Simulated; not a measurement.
# Mg2Sn: reading a single point

```
Sn Mg
1.0
     0.00000    3.37080    3.37080
     3.37080    0.00000    3.37080
     3.37080    3.37080    0.00000
Sn Mg
1 2
Direct
  0.00000 0.00000 0.00000
  0.25000 0.25000 0.25000
  0.75000 0.75000 0.75000
```

Single point with PBE, no spin polarisation. Cutoff 420 eV, PAW datasets, 9×9×9 Γ-centred k mesh, fermi-dirac filling (width 0.0488 eV).

**Question.** Give the Bader charges.

**Answer.** Bader charges in e: Mg +1.42, Sn -2.84. In the mean Mg gives up most and Sn takes most.

**Question.** Describe some of the short contacts.

**Answer.** Sn–Mg at 2.92 Å: least valence density 0.15 e/Å³ and ELF 0.22 there. Mg–Mg at 3.37 Å: least valence density 0.09 e/Å³ and ELF 0.39 there. Both are smooth PAW fields, read partly inside the augmentation spheres.

**Question.** Metal or insulator?

**Answer.** It is a metal on this mesh, though the bands barely overlap, with about 0.16 states/eV a cell as the mean within 0.25 eV of the Fermi level, mostly Sn p (64 %) and Mg s (25 %).

**Question.** What does the stress say?

**Answer.** The pressure is 1.4 GPa (compression positive), so with the atoms held at these fractions the cell would first expand.

**Question.** Is it stable against the elements?

**Answer.** -0.19 eV an atom against the elements' usual phases (free molecules for gases, crystals otherwise, with no correction for O₂ or N₂), so it is bound against them; other compounds may still compete. Relaxing would lower it.

Origin: a known structure type with other elements, at an estimated volume, so it need not be a known compound.

Timing: the run behind this (3 atoms in its input) took 21 s of wall time on one thread (processor not recorded). The program was a development build.
